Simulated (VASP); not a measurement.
# CoO: DFT+U run

CoO, Fm-3m (no. 225), 4 atoms in the cell. PBEsol, DFT+U; PAW potentials Co, O (PBE set).

U: 3 eV on Co d; Moments started: antiparallel; LDAUTYPE: 2.

## Input

INCAR:
```
SYSTEM = CoO
PREC = Accurate
ENCUT = 700
EDIFF = 1E-6
NELM = 200
ALGO = Normal
ISMEAR = 0
SIGMA = 0.05
LREAL = .FALSE.
LASPH = .TRUE.
LMAXMIX = 4
LORBIT = 11
LWAVE = .FALSE.
LCHARG = .FALSE.
GGA = PS
ISPIN = 2
MAGMOM = 3 -3 0 0
ISIF = 2
AMIX = 0.2
BMIX = 1E-4
AMIX_MAG = 0.8
BMIX_MAG = 1E-4
LDAU = .TRUE.
LDAUTYPE = 2
LDAUL = 2 -1
LDAUU = 3 0
LDAUJ = 0 0
LDAUPRINT = 1
```

KPOINTS:
```
Automatic mesh
0
Gamma
  13 13 7
  0 0 0
```

POSCAR:
```
CoO
1.0
    0.0000000000      2.1315000000      2.1315000000
    2.1315000000      0.0000000000      2.1315000000
    2.1315000000      4.2630000000     -2.1315000000
Co O
2 2
Direct
    0.0000000000      0.0000000000      0.0000000000
    0.0000000000      0.5000000000      0.5000000000
    0.5000000000      0.7500000000      0.2500000000
    0.5000000000      0.2500000000      0.7500000000
```

Commands:
```
cat potpaw_PBE.64/Co/POTCAR potpaw_PBE.64/O/POTCAR > POTCAR
mpirun -np 4 vasp_std > vasp.out
```

## Result

- Gap (eV): 0.00
- Largest site moment (muB): 2.62

The moments started antiparallel.

Limits: The series keep one set of starting moments; where a partly filled shell comes out metallic, symmetry may have kept it evenly filled; a lower state with a gap may exist; the moments are antiparallel here, which needn't be the real order.

VASP 6.6.1 took 304 s on 4 cores (Intel Xeon Platinum 8259CL @ 2.50GHz (Skylake/Cascade Lake)), a shared host.
